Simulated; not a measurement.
Level of theory: DFT PBE, scalar-relativistic, plane waves, PAW. All cells share a 420 eV cutoff and Γ-centred k meshes spaced about 0.3 Å⁻¹ or finer (0.25 for metals, 2π included). No spin polarisation in the final relaxations.

All energies are static (0 K, no zero-point motion). All come from trial cells, and lower structures may exist.

Question: Order these relaxed structures of BeTe4 by energy, lowest first, with the energy over the lowest of them.
A.

Space group C2/m (No. 12). a = 5.593 Å, b = 3.836 Å, c = 13.263 Å, α = 90.00°, β = 97.83°, γ = 90.00°
```tsv
atom	site	symmetry	x	y	z
Be	2a	2/m	0.0000	0.0000	0.0000
Te	4i	m	0.7995	0.5000	0.8746
Te	4i	m	0.5464	0.5000	0.6050
```

B.

Space group R3:H (No. 146). a = 7.042 Å, b = 7.042 Å, c = 14.858 Å, α = 90.00°, β = 90.00°, γ = 120.00°
| atom | site | symmetry | x | y | z |
| --- | --- | --- | --- | --- | --- |
| Be | 3a | 3. | 0.3333 | 0.6667 | 0.7757 |
| Te | 9b | 1 | 0.6590 | 0.9715 | 0.0835 |
| Te | 3a | 3. | 0.3333 | 0.6667 | 0.4986 |

C.

Space group R3m:H (No. 160). a = 4.149 Å, b = 4.149 Å, c = 30.777 Å, α = 90.00°, β = 90.00°, γ = 120.00°
```
atom  site  symmetry       x       y       z
  Be    3a        3m  0.6667  0.3333  0.2537
  Te    3a        3m  0.0000  0.0000  0.0047
  Te    3a        3m  0.0000  0.0000  0.2336
  Te    3a        3m  0.6667  0.3333  0.0662
  Te    3a        3m  0.3333  0.6667  0.1263
```

D.

Space group C2 (No. 5). a = 6.671 Å, b = 5.156 Å, c = 9.039 Å, α = 90.00°, β = 104.45°, γ = 90.00°
| atom | site | symmetry | x | y | z |
| --- | --- | --- | --- | --- | --- |
| Be | 2a | 2 | 0.0000 | 0.0268 | 0.0000 |
| Te | 4c | 1 | 0.7329 | 0.7209 | 0.8515 |
| Te | 4c | 1 | 0.1882 | 0.6077 | 0.6034 |

Answer: C (0 meV/atom), D (67 meV/atom), B (133 meV/atom), A (144 meV/atom). Forms: C R3m; D C2; B R3; A C2/m. Counting Te atoms around Be (those within 1.25 times the shortest such distance or 1.15 times the sum of covalent radii): C has Be 4; D has Be 4; B has Be 3; A has Be 6. C holds Te–Te nets (shortest 3.03 Å); D holds Te–Te units of three or more atoms (shortest 2.73 Å); B holds Te–Te units of three or more atoms (shortest 2.80 Å); A holds Te–Te pairs (shortest 2.76 Å).

For metals, differences of a few meV/atom aren't resolved. No dispersion correction is applied, so the spacing and binding between layers, chains or molecules are poorly described (R3m, R3, C2/m), and this can change margins and order among such cells. Spin–orbit coupling, which can matter for Te, is left out. With atoms moved at random, R3m came back. Without a clear test, and held by symmetry: C2, R3 and C2/m. Some candidate types were left out of the draw beforehand, so a known form may be missing.

Time and hardware: 8 of the runs behind this (PBE cell relaxation; inputs of 5 atoms) took 54 s to 25 min of wall time each (median 89 s), on one thread of Intel Xeon at 2.7 GHz. Launch command: `dft run input.yaml --threads 1 --pin off --max-ram 2560MiB --backend cpu --events-out ev --progress --plain --runs-dir out`. The hosts were shared with other jobs. The program was a development build.
